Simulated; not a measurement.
# What settings do to one calculation: I started on a Se site next to H started in the widest void in zincblende MgSe, 17 atoms, charge 0

unnamed code (PAW, plane waves), atoms fixed. The base input:

```yaml
crystal:
  lattice:
    - [11.873860, 0.000000, 0.000000]
    - [0.000000, 5.936930, 0.000000]
    - [0.000000, 0.000000, 5.936930]
  atoms:
    - { symbol: Mg, position: [0.996099, 0.000767, 0.025798] }
    - { symbol: Mg, position: [0.503522, 0.044472, 0.020021] }
    - { symbol: Mg, position: [0.241415, 0.498867, 0.018922] }
    - { symbol: Mg, position: [0.769898, 0.507816, 0.958125] }
    - { symbol: Mg, position: [0.259070, 0.976468, 0.469759] }
    - { symbol: Mg, position: [0.751992, 0.004202, 0.522578] }
    - { symbol: Mg, position: [0.006367, 0.505308, 0.503393] }
    - { symbol: Mg, position: [0.490965, 0.476349, 0.473587] }
    - { symbol: Se, position: [0.110839, 0.213850, 0.226451] }
    - { symbol: Se, position: [0.356415, 0.745218, 0.251525] }
    - { symbol: Se, position: [0.872509, 0.760562, 0.253798] }
    - { symbol: Se, position: [0.370416, 0.252917, 0.724709] }
    - { symbol: Se, position: [0.883867, 0.266391, 0.729766] }
    - { symbol: Se, position: [0.128299, 0.756554, 0.750056] }
    - { symbol: Se, position: [0.625102, 0.740484, 0.720472] }
    - { symbol: I, position: [0.620283, 0.236504, 0.272494] }
    - { symbol: H, position: [0.776584, 0.995757, 0.898382] }
kpoints:
  mp_grid: { grid: [2, 2, 2], shift: [0.5, 0.5, 0.5] }
hamiltonian:
  xc: pbesol
scf:
  occupations: { method: fermi_dirac, width: 0.01 }
output:
  forces: true
  eigenvalues: true
  stress: true
  populations: true
```

Command:

```sh
dft run in.yaml --threads 7 --pin off --max-ram 13300MiB --runs-dir r --events-out ev --progress --plain
```

It converged in 8 iterations and 4.6 s of wall time on 7 threads of a Neoverse-V2 processor, on a host shared with other runs; peak host memory 1.4 GiB; largest force component 3.47 eV/Å, pressure 4.65 GPa. The cutoff was the default, 420 eV. The base isn't a converged reference: it has few k points, and its atoms are unrelaxed. Each run below changes the keys shown and caps the iterations.

```csv
run,changed,ending,iterations,free energy less the base (meV per atom),rms change of forces (eV/Å),change of pressure (GPa),"wall time (s, shared host)"
1,"mixing beta 1.0, ecutwfc 300 eV, initial_magnetization 2, max_iter 70",converged,11,25.3,0.005,0.02,7 CPU
2,"xc_grid 1 (2 is the default), ecutwfc 800 eV, dr2_threshold 0.01, max_iter 50",converged,6,-0.5,0.000,0.00,9.3 CPU
3,"ecutwfc 180 eV, max_iter 90",converged,9,5546.9,0.437,0.00,1.8 CPU
4,"accuracy low, mixing beta 1.5, max_iter 70",refused,–,–,–,–,–
5,"initial_magnetization 1, xc rpbe, max_iter 90",converged,17,other zero,0.140,3.11,13 CPU
6,"width 0.5 eV, max_iter 80",converged,9,-54.0,0.346,0.13,4.8 CPU
```

«Other zero»: another functional, charge or dispersion term moves the zero of energy, so the difference says nothing of accuracy.

Which changes leave the result alone, and which of the same physical model moves the forces most?

The forces move by under 0.002 eV/Å in run 2. Run 3 (ecutwfc 180 eV, max_iter 90) moves them most among the runs with the same functional, charge and dispersion term, by 0.437 eV/Å.

Why did some runs give no result?

- run 4: invalid value for `scf.mixing.beta`: must be finite and in (0, 1]; got 1.5
